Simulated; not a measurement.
**Li, fcc: geometry optimisation**

Method: DFT, revPBE, plane waves (420 eV) with PAW, scalar-relativistic. The PAW files were generated under PBE, with cores re-solved for the functional.

k-point mesh 12×12×12, Fermi-Dirac smearing 0.1 eV, no spin polarisation. Cell and atoms relax.

Starting structure:

```yaml
crystal:
  lattice:
    - [0.0, 2.2107204702, 2.2107204702]
    - [2.2107204702, 0.0, 2.2107204702]
    - [2.2107204702, 2.2107204702, 0.0]
  atoms:
    - { symbol: Li, position: [0.0, 0.0, 0.0] }
hamiltonian:
  xc: revpbe
  pseudopotentials:
    kind: paw
    paw:
      Li: "pseudopotentials/Li.paw"
basis:
  ecutwfc: 420
  fft_grid_basis: typed
kpoints:
  mp_grid: { grid: [12, 12, 12], shift: [0, 0, 0] }
magnetization:
  spin_polarized: false
scf:
  occupations: { method: fermi_dirac, width: 0.1 }
relax:
  max_steps: 60
  f_tol: 0.01
  cell: {}
output:
  write_density: true
  write_potential: true
  elf: true
  volumetric_format: npy
```

Problem. What cell does the relaxation end in?

Solution. Fm-3m with a = 4.388 Å; 21.12 Å³ per atom against 21.61 at the start (-2.3 %).

Problem. How much energy does the relaxation gain?

Solution. 0.4 meV per atom.

Path of the relaxation (the plane waves are chosen anew near the end, which can shift the energy a little):

```
step  E − E(final) (meV/atom)  V (Å³/atom)  P (GPa)  max force (eV/Å)
   0                     0.43       21.609    -0.28             0.000
   1                     0.14       21.401    -0.16             0.000
   2                     0.00       21.117     0.00             0.000
   3                     0.00       21.117     0.00             0.000
```

Time and hardware: the revPBE relaxation behind this took 2 s (wall time) on 2 threads of Intel Xeon Platinum 8375C (Ice Lake). The host was shared, so the time is rough. The program was a development build.
